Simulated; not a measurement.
# A free layer of ZnS

An exercise on one series of results from a longer session: the logs are not shown, and one member is left open.

Computed with an electronic-structure code (DFT PBE+D3(BJ), scalar-relativistic, plane waves, PAW, unless a step's input says otherwise).

## The starting structure

The structure is trigonal, space group P3m1 (No. 156). The conventional cell has a = 3.852 Å, b = 3.852 Å, c = 28.000 Å, α = 90.00°, β = 90.00°, γ = 120.00°. Zn (site symmetry 3m) is surrounded by 3 S at 2.27 Å. S (site symmetry 3m) is surrounded by 3 Zn at 2.27 Å.

As a file:

```cif
data_structure
_symmetry_space_group_name_H-M 'P 1'
_symmetry_Int_Tables_number 1
_cell_length_a 3.8523
_cell_length_b 3.8523
_cell_length_c 28.0000
_cell_angle_alpha 90.000
_cell_angle_beta 90.000
_cell_angle_gamma 120.000
_cell_volume 359.86
loop_
_atom_site_label
_atom_site_type_symbol
_atom_site_fract_x
_atom_site_fract_y
_atom_site_fract_z
_atom_site_occupancy
Zn1 Zn 0.33333 0.66667 0.50811 1
S1 S 0.66667 0.33333 0.49189 1
```

Set-up of the first run:

The sheet is isolated along c: the input cuts the Coulomb interaction between periodic copies.

The input, input.yaml:

```yaml
crystal:
  lattice:
    - [3.8523177439, 0.0, 0.0]
    - [-1.926158872, 3.3362050297, 0.0]
    - [0.0, 0.0, 28.0]
  atoms:
    - { symbol: Zn, position: [0.3333333333, 0.6666666667, 0.5081071429] }
    - { symbol: S, position: [0.6666666667, 0.3333333333, 0.4918928571] }
  periodic: [true, true, false]
basis:
  ecutwfc: 420
kpoints:
  mp_grid: { grid: [6, 6, 1] }
hamiltonian:
  xc: pbe
  dispersion: d3bj
scf:
  occupations: { method: gaussian, width: 0.1 }
output:
  forces: true
  stress: true
  eigenvalues: true
```

Steps of the session up to this table: Probe: one point at the start; Relaxing the plane's vectors and the atoms; Electronic structure of the layer; Biaxial strain: +2 %; Biaxial strain: -2 %; +4 % Biaxial strain; Biaxial strain: -4 %; Biaxial strain: +7 %.

One of the session's tables, all rows but one given; the rest of the session is left out.

It belongs to the step «Response to biaxial strain». 

| strain (%) | energy (meV/cell) |
| --- | --- |
| -4 | 126.6 |
| -2 | 32.1 |
| 0 | 0.0 |
| +2 | 28.1 |
| +4 | ? |
| +7 | 292.0 |

Q: Estimate the row for strain (%) = +4 from the others.

Worked estimate for «energy (meV/cell)». A straight line through the neighbours (2, 28.1) and (7, 292.0) gives 28.1 + (292.0 − 28.1) × (4 − 2) / (7 − 2) = 133.7; a parabola fitted to 3 rows on both sides gives 100.5.

As computed: energy (meV/cell): 105.0. In «energy (meV/cell)» the line misses by +28.7 and the parabola by -4.5.

Caveats from the session: Warnings in the runs' records: stress scf threshold loose.

Wall-clock times with 2 atoms in the input, where recorded: PBE+D3(BJ) relaxation (5 runs), 15 to 35 s each; PBE+D3(BJ) single point (2 runs), 8.7 to 69 s each; PBE+D3(BJ) cell relaxation, 67 s. They ran on one thread of Intel Xeon at 2.5 GHz (Skylake/Cascade Lake), where recorded. This isn't a like-for-like benchmark. Some hosts were shared with other jobs. The program was a development build.
